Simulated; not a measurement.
Two free-standing sheets computed with a plane-wave code: SnO2 (1T monolayer, relaxed with r2SCAN, a = 3.189 Å); WGe2N4 (MoSi2N4-type monolayer, relaxed with r2SCAN, a = 2.998 Å). These are one-electron levels of isolated sheets against the vacuum level; interface dipoles and quasiparticle corrections are left out. The cells were built from prototypes, so some may not be known phases; spin polarisation is off.

| level | SnO2 valence top (eV) | SnO2 conduction bottom (eV) | WGe2N4 valence top (eV) | WGe2N4 conduction bottom (eV) |
| --- | --- | --- | --- | --- |
| r2SCAN | -8.72 | -5.28 | -5.31 | -3.91 |
| HSE06 | -9.54 | -5.08 | -5.55 | -3.82 |
| PBE0 | -9.95 | -4.74 | -5.89 | -3.50 |

Work out the band offsets of the pair with HSE06.
Valence offset: -5.55 − (-9.54) = 3.99 eV, with WGe2N4 on top. Conduction offset: |-5.08 − (-3.82)| = 1.26 eV, with SnO2 lower.

Which type of alignment is that, and where do carriers collect?
Type II: holes collect in WGe2N4 and electrons in SnO2, across an interlayer gap of -5.08 − (-5.55) = 0.47 eV. All levels in the table give this type.

What is the lattice mismatch?
(2.998 − 3.189)/3.189 = -6.0 %, so a stack forms a moiré pattern or strains both layers.

Do the edges of SnO2 straddle the water redox levels at pH 0, −4.44 and −5.67 eV?
The conduction bottom, -5.08 eV, lies 0.64 eV below H⁺/H₂, and the valence top, -9.54 eV, 3.87 eV below O₂/H₂O: no.

No spin-orbit coupling is included; it can move band edges with weight on the heavy atoms by tenths of an eV.

Where an edge lies off the special points, it is a point of the mesh or the k point where a search put PBE's edge or least direct gap, reused for the other functionals, whose own edges may lie a little apart.

The meshes of the hybrids are coarse, so their gaps aren't converged to the digits shown.

Wall time of the runs, where recorded: PBE band structure (2 runs, 3 to 7 atoms), 5.7 to 12 s each on 2 to 4 threads; r2SCAN single point (2 runs, 3 to 7 atoms), 8.8 to 19 s each on 2 to 4 threads; PBE relaxation (7 atoms), 48 s on 4 threads; r2SCAN relaxation (7 atoms), 63 s on 4 threads; PBE0 single point (7 atoms), 2 min on 4 threads; HSE06 single point (7 atoms), 2.1 min on 4 threads. They ran on Arm Neoverse V2 (where recorded). The times give a sense of scale, and aren't a controlled comparison. Some hosts were shared, so the times are rough. The program was a development build.
